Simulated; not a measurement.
**ThCo5 (CaCu5-type structure)**

Method: PBE, scalar-relativistic; collinear spin; PAW, 420 eV, 8×8×8 k-mesh, Gaussian smearing of 0.05 eV. The datasets are the program's generated set soft_2.

```yaml
crystal:
  lattice:
    - [4.94640, 0.00000, 0.00000]
    - [-2.47320, 4.28371, 0.00000]
    - [0.00000, 0.00000, 4.01223]
  atoms:
    - { symbol: Th, position: [0.00000, 0.00000, 0.00000] }
    - { symbol: Co, position: [0.33333, 0.66667, 0.00000] }
    - { symbol: Co, position: [0.66667, 0.33333, 0.00000] }
    - { symbol: Co, position: [0.50000, 0.00000, 0.50000] }
    - { symbol: Co, position: [0.50000, 0.50000, 0.50000] }
    - { symbol: Co, position: [0.00000, 0.50000, 0.50000] }
```

The start was a prototype's sites filled with these elements; the Crystallography Open Database holds the compound in this structure.

Magnetic state: ferromagnetic, site spin moments Th -0.19; Co 1.32, 1.46 μB.

The cell is relaxed to zero pressure at this level.

The cell has space group P6/mmm (read at 0.01 Å). In it the stress is -0.02, -0.02, 0.04, 0.00, 0.00, 0.00 GPa and the largest force component 0.000 eV/Å. Each change below starts from this cell, without further relaxation. Stress is in GPa, positive in compression, in the order xx, yy, zz, yz, xz, xy; energies are counted from the cell above and are free energies with the smearing's entropy, which match forces and stress in a metal.

Question: What happens when atom 5 (Co) is moved by 0.12 Å along z?

Answer: The energy changes by 54.6 meV per cell, and the force on it along the shift is -0.916 eV/Å (−F/u = 7.64 eV/Å²). Stress: 0.42, 0.33, 0.47, 0.00, 0.00, -0.08.
```tsv
atom	Fx (eV/Å)	Fy	Fz
Th1	0.000	0.000	0.206
Co2	-0.062	0.036	0.322
Co3	0.062	-0.036	0.322
Co4	0.000	0.000	0.033
Co5	0.000	0.000	-0.916
Co6	0.000	0.000	0.033
```
In a harmonic crystal the energy would rise by −½F·u = ½ × 7.64 × 0.12² eV = 55.0 meV, which matches.

Question: What happens when atom 2 (Co) is moved by 0.08 Å along x?

Answer: The energy changes by 6.7 meV per cell, and the force on it along the shift is -0.159 eV/Å (−F/u = 1.99 eV/Å²). Stress: 0.09, 0.10, 0.12, 0.00, 0.00, 0.06.
```tsv
atom	Fx (eV/Å)	Fy	Fz
Th1	0.158	0.018	0.000
Co2	-0.159	-0.003	0.000
Co3	-0.068	-0.011	0.000
Co4	-0.049	0.002	0.000
Co5	0.065	-0.067	0.000
Co6	0.054	0.061	0.000
```
In a harmonic crystal the energy would rise by −½F·u = ½ × 1.99 × 0.08² eV = 6.4 meV, close to the run's value; the rest is anharmonic or numerical.

Question: What stress follows from an engineering strain of 1 % in zz, atoms carried along?

Answer: -1.21, -1.21, -2.56, 0.00, 0.00, 0.00 GPa; the energy changes by 6.8 meV per cell.
The change of the stress over the strain gives a clamped-atom stiffness of about 260 GPa for this component, a secant value that lies under the elastic constant in tension and over it in compression, by several per cent for each per cent of strain.
In a harmonic crystal the energy would rise by V(½Cε² − σ₀ε), with σ₀ the stress of the unstrained cell, = 6.7 meV, which matches.

Question: What stress follows from an engineering strain of 2 % in yy, atoms carried along?

Answer: -2.54, -3.73, -2.27, 0.00, 0.00, 0.00 GPa; the energy changes by 20.4 meV per cell. Spin moments: Th -0.20; Co 1.35, 1.44, 1.50 μB.
The change of the stress over the strain gives a clamped-atom stiffness of about 186 GPa for this component, a secant value that lies under the elastic constant in tension and over it in compression, by several per cent for each per cent of strain.
In a harmonic crystal the energy would rise by V(½Cε² − σ₀ε), with σ₀ the stress of the unstrained cell, = 19.9 meV, which matches.

Question: All atoms and the cell are disturbed at random:
```
CELL_PARAMETERS angstrom
4.92334 0.01258 -0.01298
-2.45078 4.26632 0.01488
-0.01053 0.00786 4.07610
ATOMIC_POSITIONS crystal
Th 0.00542 0.00996 0.99352
Co 0.32450 0.66326 0.99596
Co 0.65994 0.32713 0.00131
Co 0.50736 0.00566 0.50556
Co 0.49891 0.49432 0.49617
Co 0.00388 0.49967 0.50749
```
Give the energy change, the stress and the forces.

Answer: 49.4 meV per cell; stress -0.30, -0.53, -2.94, -0.13, 0.20, -0.23 GPa. Spin moments: Th -0.19; Co 1.30, 1.29, 1.47, 1.49 μB.
```
atom  Fx (eV/Å)      Fy      Fz
 Th1     -0.070  -0.457   0.157
 Co2      0.119   0.183   0.222
 Co3      0.105   0.183   0.076
 Co4     -0.006  -0.305  -0.218
 Co5     -0.021   0.305   0.058
 Co6     -0.126   0.091  -0.295
```

Scalar-relativistic only: spin–orbit splittings of the heavy atoms' levels are missing. The run wasn't fully tested for a lower electronic state. Site moments are of spin, integrated over atomic spheres.

Timing: 6 timed runs behind this (inputs of 6 atoms) took 19 s to 3.1 min of wall time each (median 50 s), on 4 threads of Arm Neoverse V2. Launch command of the longest: `dft run input.yaml --threads 4 --pin off --max-ram 8192MiB --backend cpu --events-out ev --progress --plain --runs-dir out`. The hosts were shared with other jobs. The program was a development build.
